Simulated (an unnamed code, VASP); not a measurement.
# CF: VASP beside the unnamed code

```xyz
4
Lattice="2.7022 0.0000 0.0000 -1.3511 2.3402 0.0000 0.0000 0.0000 32.0000" Properties=species:S:1:pos:R:3 pbc="T T T"
C     0.0000    1.5601   16.2455
C     1.3511    0.7801   15.7545
F     0.0000    1.5601   17.6141
F     1.3511    0.7801   14.3859
```

Change from the starting cell: biaxial strain +0.040, atoms relaxed.

Alike in both runs: functional PBE; dispersion D3(BJ); k mesh 12 × 12 × 1; occupations gaussian, width 0.02 eV; no spin polarisation.

The unnamed code relaxed the structure, and its values are those at the end. VASP's run is a single point on that final structure, the one shown.

```csv
,VASP,unnamed code
version,VASP 6.6.1,unnamed code
potentials or method,"VASP PAW PBE potentials, release 64 (C, F)","scalar-relativistic, plane waves, PAW"
plane-wave cutoff (eV),520,420
valence electrons in the cell,22,22
```

```csv
,VASP,unnamed code,unnamed code less VASP
gap on the k mesh at the Fermi level (eV),3.18,3.22,+0.040
least direct gap on the mesh (eV),3.18,3.22,+0.040
rms of the force components (eV/Å),0.216,0.000,-0.2158
```

One of these differences is far larger than is usual between the two programs; its cause wasn't traced. The unnamed code warned: «stress_scf_threshold_loose».

Time and hardware:

- unnamed code: 17 s of wall time on 1 thread (processor not recorded), started by `dft run input.yaml --threads 1 --pin off --max-ram 3072MiB --backend cpu --events-out ev --progress --plain --runs-dir out`.

Each run was timed once on a host shared with other jobs, which can slow it. The unnamed code's time covers its whole relaxation, of 5 steps. The unnamed code was a development build.
